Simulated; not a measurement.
All numbers below come from DFT PBE, scalar-relativistic, plane waves, PAW. All cells share a 420 eV cutoff and Γ-centred k meshes spaced at most about 0.3 Å⁻¹ (2π included). No spin polarisation.

These are static total energies at zero pressure.

Compare these two cells of SiGe₂, each relaxed at this level.

A. Space group Imma (No. 74), orthorhombic, a = 3.993 Å, b = 3.998 Å, c = 16.970 Å. Around Si lie 2 Si at 2.40 Å and 2 Ge at 2.44 Å; Ge on its first site has 2 Si at 2.44 Å and 2 Ge at 2.47 Å; Ge on its second site is surrounded by 4 Ge at 2.47 Å.

B. Space group P-3m1 (No. 164), trigonal, a = 3.998 Å, c = 9.787 Å. Si is surrounded by 1 Si at 2.36 Å and 3 Ge at 2.44 Å; Ge on its first site is surrounded by 3 Si at 2.44 Å and 1 Ge at 2.49 Å; around Ge on its second site lie 4 Ge at 2.46–2.49 Å.

Question: Which placement of the atoms is lower in energy, and by how much?

Answer: They are level within the accuracy (under 1 meV/atom apart). The two share one framework of sites and differ in which element sits where. A has Si and Ge ordered on diamond sites, space group Imma (No. 74), 22.6 Å³/atom and a gap of 0.41 eV on its mesh; B has Si and Ge ordered on diamond sites, space group P-3m1 (No. 164), 22.6 Å³/atom and a gap of 0.44 eV. Counting Ge atoms around Si (those within 1.25 times the shortest such distance or 1.15 times the sum of covalent radii, 1.27 where that leaves under three), A has Si 2 and B has Si 3. Both come from invented guesses.

Kohn–Sham gaps at this level usually fall short of measured ones. Cells relaxed within their symmetry can be saddle points.
